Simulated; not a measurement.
## Two states of TiO

```
Ti O
1.0
     2.26039    2.26039    0.00000
    -2.26039    2.26039    0.00000
     0.00000    0.00000    4.52079
Ti O
2 2
Direct
  0.00000 0.00000 0.00000
  0.50000 0.50000 0.50000
  0.00000 0.00000 0.50000
  0.50000 0.50000 0.00000
```

Single point with PBE, with U_eff = 2.98 eV on Ti d (all-electron-ortho-atomic projectors). Cutoff 420 eV, PAW datasets, 7×7×5 Γ-centred k mesh, fermi-dirac filling (width 0.1 eV).

State A: Ti1 down, Ti2 up (collinear spin). State B: Ti1 up, Ti2 up (collinear spin).

Question: Compare the two self-consistent states.

Answer: State A is lower by 88.6 meV an atom at zero smearing; in free energy at this smearing B lies +87.6 meV an atom from A.

```csv
state,free energy (meV/atom),largest moment in a small sphere (μB),net moment (μB/cell),gap on mesh (eV),pressure (GPa),largest force (eV/Å)
A,0.0,1.34,0.00,0.85,-3.0,0.00
B,87.6,1.41,3.98,semimetal,0.8,0.00
```

Origin: a known structure type with other elements, at an estimated volume, so it need not be a known compound.

Of two timed runs behind this (inputs of 4 atoms), the shorter took 71 s of wall time and the longer 73 s, on one thread (processor not recorded). The program was a development build.
